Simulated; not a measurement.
Mg started at a second open point in zincblende AlP, 65 atoms, charge 0

All numbers come from an electronic-structure code (PAW, plane waves, no spin–orbit coupling) at the single k point (¼, ¼, ¼) without its symmetry partners. The atoms were relaxed with PBEsol in a fixed cell; other functionals are single points on those atoms unless said otherwise. The valence top and gap of the host come from its small cell on a dense mesh, with the band extrema sought between the mesh points, lined up by the mean potential, PBEsol gap 1.45 eV, r²SCAN gap 1.92 eV.

Cell: a = 10.940 Å, b = 10.940 Å, c = 10.940 Å, α = 90.00°, β = 90.00°, γ = 90.00°.

Nearest atoms after relaxation, from the placed atom (for vacancies from the middle of the vacant sites): P at 2.43 Å, P at 2.43 Å, P at 2.43 Å, P at 2.43 Å, Al at 2.83 Å, Al at 2.85 Å, Al at 2.86 Å, Al at 2.86 Å.

Chemical potentials μ are those of reference phases of the elements at zero temperature by the same functional (the usual solids, diamond for C, grey Sn, and the molecules H2, N2, O2, F2, Cl2, Br2 and S8).

| functional | E(defect) − E(host) − Σ nμ + q·E_VBM (eV) | monopole (eV) | alignment (eV) | formation energy at E_F = VBM (eV) | moment (μB) | wall time, shared host |
| --- | --- | --- | --- | --- | --- | --- |
| PBEsol | 2.43 | 0.00 | 0.00 | 2.43 | 2.0 | 4.1 s on NVIDIA GB200 (relaxation) |
| r²SCAN | 3.12 | 0.00 | 0.00 | 3.12 | 2.0 | 5.7 s on NVIDIA GB200 |

r²SCAN one-electron levels near the gap (the ten most localised at most), from the host's valence top:

```tsv
level (eV)	spin	filling	atoms sharing it	element of the atom with most weight
-0.22	up	1.00	49.8	spread
-0.21	down	1.00	49.8	spread
-0.21	up	1.00	49.9	spread
-0.20	down	1.00	49.8	spread
2.14	up	1.00	55.4	spread
2.19	up	0.99	58.1	spread
```

All elements are taken at their own reference at once; growth conditions shift these energies, within the limits that competing phases set.

One k point and a cell of this size can leave errors of several tenths of an eV in such numbers.
